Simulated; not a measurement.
**CuO under changes of volume**

One of the cells (12.473 Å³/atom); the others are scaled copies at fixed shape and fractional positions:

```
Cu O
1.0
     3.42205    0.00000    0.00000
     0.00000    3.42205    0.00000
     0.00000    0.00000    4.26046
Cu O
2 2
Cartesian
  0.0000 1.7110 0.0000
  1.7110 0.0000 2.1302
  0.0000 0.0000 1.0651
  0.0000 0.0000 3.1953
```

Measurements of this composition are mostly on another form, of space group No. 15.

* Program: an electronic-structure code
* Functional: PBE
* Potentials or basis: built-in PAW
* Cutoff: 420 eV (not typed: the program's choice for these potentials)
* k mesh: 8 × 8 × 6
* Occupations: fermi-dirac, width 0.05 eV
* Spin: no spin polarisation

```csv
volume (Å³/atom),energy over the lowest point (meV/atom),pressure (GPa)
11.725,7.27,5.3
11.974,1.42,2.3
12.224,0.00,-0.4
12.473,2.55,-2.8
12.722,?,?
12.972,17.78,-6.8
13.221,29.79,-8.5
```

Question: What does the run at 12.722 Å³/atom give?

Answer: Energy over the lowest point 8.64 meV/atom; pressure -4.9 GPa.

Worked out: A Birch-Murnaghan fit of order 3 (a polynomial in V^(-2/3)) to the other rows has its minimum at 12.18 Å³/atom with B0 = V·E''(V) = 126 GPa and B' = 4.6 at fixed shape and positions, which overstates the stiffness. It gives 8.57 meV/atom at 12.722 Å³/atom, against the run's 8.64, and -dE/dV = -4.9 GPa, against -4.9.

Energies are extrapolated to zero smearing.

Caveats: the run has no spin polarisation.

Time and hardware: 7 timed runs behind this (PBE single point; inputs of 4 atoms) took 0.89 to 1.3 s of wall time each (median 0.96 s), on 2 threads of AMD EPYC 9R45 (Zen 5). Launch command: `dft run input.yaml --threads 2 --pin off --max-ram 5120MiB --backend cpu --events-out ev --progress --plain --runs-dir out`. The hosts were shared, and the program was a development build.
